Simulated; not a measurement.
Input

```yaml
crystal:
  lattice:
    - [-1.5314804126, 1.5314804126, 1.5314804126]
    - [1.5314804126, -1.5314804126, 1.5314804126]
    - [1.5314804126, 1.5314804126, -1.5314804126]
  atoms:
    - { symbol: P, position: [0.0, 0.0, 0.0] }
hamiltonian:
  xc: revpbe
  pseudopotentials:
    kind: paw
    paw:
      P: "pseudopotentials/P.paw"
basis:
  ecutwfc: 420
  fft_grid_basis: typed
kpoints:
  mp_grid: { grid: [24, 24, 24], shift: [0, 0, 0] }
magnetization:
  spin_polarized: false
scf:
  occupations: { method: fermi_dirac, width: 0.1 }
```

Output

```
Engine: dft, aarch64-unknown-linux-gnu
Pseudopotentials: kind: paw
Pseudopotential: P, paw, valence charge 5, recommended cutoff 420 eV (normal) 
Functional definition: revPBE
  parameter kappa = 1.245
  parameter beta = 0.06672455060314922
  exchange = pbe_x(kappa = kappa, mu = beta*pi^2/3)
  correlation = pbe_c(beta = beta)
Crystal: 1 atoms, lattice volume = 14.368 Å³
Basis set: ecut = 420 eV, 321 PW (Γ)
Bands: 7, of which v1, the nominal top of the filled ones, is band 3 counted from 1 (2 counted from 0)
Symmetry: 48 space group operations
Space group: Im-3m (ITA 229), of the structure as read, at distance tolerance 2.4e-5 Å
k-points: 413 of 13824
Non-local potential: P, projectors of the file, l = 0: 2, l = 1: 2, l = 2: 2
PAW form: soft (Blöchl's): semilocal exchange-correlation on the pseudo side does not see the compensation charge
PAW frozen core: P, regenerated for the run's functional, and the local potential with it (the file was generated under x = pbe(κ = 0.804, μ = 0.2195149727645171), c = pbe(β = 0.06672455060314922))
PAW one-centre angular grid: P, 110 points (default); XC on 64 Gauss nodes
Initial density: superposition of atomic densities (neutral atoms: chi_scale 0, normalization atom), corrected by the library's trained network
Initial wavefunctions: pseudopotential atomic-orbital guess
Functional: x = revpbe(κ = 1.245, μ = 0.2195149727645171), c = pbe(β = 0.06672455060314922)
SCF iter   1: F=—  HF=-757.282985 eV  |F-HF|=—  |Δ(HF+E_count)|=         —  Δρ=2.88e-3  dr2=7.17e-4  ethr=1.77e-3  ⟨swp⟩=6.3  Hψ=27758  notcnv=0
SCF iter   2: F=—  HF=-757.282905 eV  |F-HF|=—  |Δ(HF+E_count)|=   7.94e-5  Δρ=1.39e-3  dr2=1.60e-4  ethr=1.43e-5  ⟨swp⟩=1.7  Hψ=6607  notcnv=0
SCF iter   3: F=—  HF=-757.282910 eV  |F-HF|=—  |Δ(HF+E_count)|=   5.10e-6  Δρ=1.76e-4  dr2=4.36e-6  ethr=3.20e-6  ⟨swp⟩=2.3  Hψ=3893  notcnv=0
SCF iter   4: F=—  HF=-757.282910 eV  |F-HF|=—  |Δ(HF+E_count)|=   8.95e-7  Δρ=2.35e-5  dr2=3.32e-8  ethr=8.71e-8  ⟨swp⟩=2.0  Hψ=3870  notcnv=0
iter 5 did not close the SCF: its close was put off for the readings that it lacked (scf_convergence_deferred on its scf_iter line)
SCF iter   5: F=-757.282910 eV  HF=-757.282910 eV  |F-HF|=3.60e-10  |Δ(HF+E_count)|=   2.25e-8  Δρ=2.63e-6  dr2=3.99e-10  ethr=6.65e-10  ⟨swp⟩=2.0  Hψ=3880  notcnv=0
SCF iter   6: F=-757.282910 eV  HF=-757.282910 eV  |F-HF|=1.82e-12  |Δ(HF+E_count)|=  3.54e-10  Δρ=1.64e-7  dr2=1.73e-12  ethr=7.98e-12  ⟨swp⟩=1.0  Hψ=8043  notcnv=0
SCF 1 converged in 6 iterations: F = -757.282910 eV  dr2 = 1.73e-12
SCF converged after 6 iterations
Free energy (F): -757.282910 eV
Harris-Foulkes:  -757.282910 eV  (|F-HF|=1.82e-12)
Internal energy: -757.266888 eV  (E = F + TS)
E sigma→0 (E₀):  -757.274899 eV
Entropy (-TS):   -0.016022 eV (-16.022 meV/atom)
Fermi energy:    11.290159 eV
--- Per-component energies (eV) ---
  E_band       = 24.393315
  E_kinetic    = 69.457431
  E_local      = -15.873421  (includes V_loc(G=0)·N_el)
  E_nonlocal   = 32.905717
  E_hartree    = 2.820668
  E_xc         = -61.307641
  E_vxc        = -60.634957  (∫ρ·V_xc dr)
  E_paw        = -571.385858  (= ΣΔE_a)
  E_vpaw       = -7.102793  (= ΣTr[D̂ρ^β])
  E_aug_tail   = 0.000004  (compensation charges beyond the density's cutoff)
  E_ewald      = -213.860356
  E_core_change = -0.023431  (= ΣΔE_core)
  E_smearing   = -0.016022  (= −TS)
  E_closure    = 0.000000  (closes the sum)
  Σ components = -757.282910   (vs F -757.282910, Δ=0.00e0)
```

Run time: the run behind this took 1.5 s of wall time on 2 threads of Arm Neoverse V1. The host was shared, so the time is rough. The program was a development build.
